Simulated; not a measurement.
A plane-wave DFT run (scalar-relativistic PAW potentials unless the input names others): input and command.

```yaml
crystal:
  lattice:
    - [2.9276810449, 0.0, 0.0]
    - [-1.4638405224, 2.5354461591, 0.0]
    - [0.0, 0.0, 14.5389533533]
  atoms:
    - { symbol: Au, position: [0.0, 0.0, -0.0003196488] }
    - { symbol: Au, position: [0.3333333333, 0.6666666667, 0.166079412] }
    - { symbol: Au, position: [0.0, 0.0, 0.3333333333] }
    - { symbol: Au, position: [0.3333333333, 0.6666666667, 0.5005872546] }
    - { symbol: Au, position: [0.0, 0.0, 0.6669863155] }
    - { symbol: Au, position: [0.6666666667, 0.3333333333, 0.8333333333] }
basis:
  ecutwfc: 420
kpoints:
  mp_grid: { grid: [30, 30, 8] }
hamiltonian:
  xc: pbe
scf:
  occupations: { method: gaussian, width: 0.1 }
  mixing_beta: 60
  max_iter: 50
output:
  forces: true
  eigenvalues: true
  stress: true
```

```bash
dft run input.yaml --threads 1 --pin off --max-ram 2560MiB --backend cpu --events-out ev --progress --plain --runs-dir out
```

Question: What is wrong with this input?

Answer: The program refuses it, because of a keyword of another program (scf.mixing_beta: not typed → 60). Without that key it is accepted.

Abridged log:
```
Error: YAML parse error: error: line 21 column 3: unknown field `mixing_beta`, expected one of max_iter, algorithm, n_extra_bands, self_checks, convergence, lower_state_search, omitted_lower_state_checks, lower_solution_reach, mixing, occupations, eigensolver, initial_density, exx
  --> <input>:21:3
   |
19 | scf:
20 |   occupations: { method: gaussian, width: 0.1 }
21 |   mixing_beta: 60
   |   ^ unknown field `mixing_beta`, expected one of max_iter, algorithm, n_extra_bands, self_checks, convergence, lower_state_search, omitted_lower_state_checks, lower_solution_reach, mixing, occupations, eigensolver, initial_density, exx
22 |   max_iter: 50
23 | output:
   |
```